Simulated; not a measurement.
The system is AlP.

```
CELL_PARAMETERS angstrom
3.11911 0.00000 0.00000
0.00000 3.11911 0.00000
0.00000 0.00000 3.11911
ATOMIC_POSITIONS crystal
Al 0.00000 0.00000 0.00000
P 0.50000 0.50000 0.50000
```

The cell was built by a generator and needn't be a form met in nature.

* Program: an electronic-structure code
* Task: relaxation of cell and atoms
* Functional: HSEsol
* Potentials or basis: built-in PAW
* Cutoff: 420 eV (not typed: the program's choice for these potentials)
* k mesh: 5 × 5 × 5
* Occupations: fermi-dirac, width 0.05 eV
* Spin: no spin polarisation

At the start: volume 15.17 Å³/atom.

**Question.** Where does the relaxation end?

**Answer.** It ends after 5 steps and the volume is 14.41 Å³/atom (-5.0 %); space group Pm-3m (No. 221, to 0.05 Å).

Step by step:
```
step  energy change (eV)  largest force (eV/Å)  volume (Å³)
   1              0.0000                0.0000        30.35
   2             -0.0188                0.0000        29.12
   3             -0.0198                0.0000        28.79
   4             -0.0198                0.0000        28.81
   5             -0.0194                0.0000        28.81
```

Final structure:
```
Al P
1.0
     3.06574    0.00000    0.00000
     0.00000    3.06574    0.00000
     0.00000    0.00000    3.06574
Al P
1 1
Direct
  0.00000 0.00000 0.00000
  0.50000 0.50000 0.50000
```

Caveat: the k mesh is coarse (spacing up to 0.40 Å⁻¹), so the values aren't converged, least of all with exact exchange; the plane-wave basis is chosen anew once the cell has moved, so the energies of steps on either side of that aren't comparable; the PAW data sets come from PBE, with cores solved anew for the run's functional, which leaves a small shift of forces and pressure.

The HSEsol cell relaxation behind this (2 atoms in its input) needed 79 s on one NVIDIA H100 GPU, with 2 threads of AMD EPYC 7R13 (Zen 3). The host was shared with other jobs. The program was a development build.
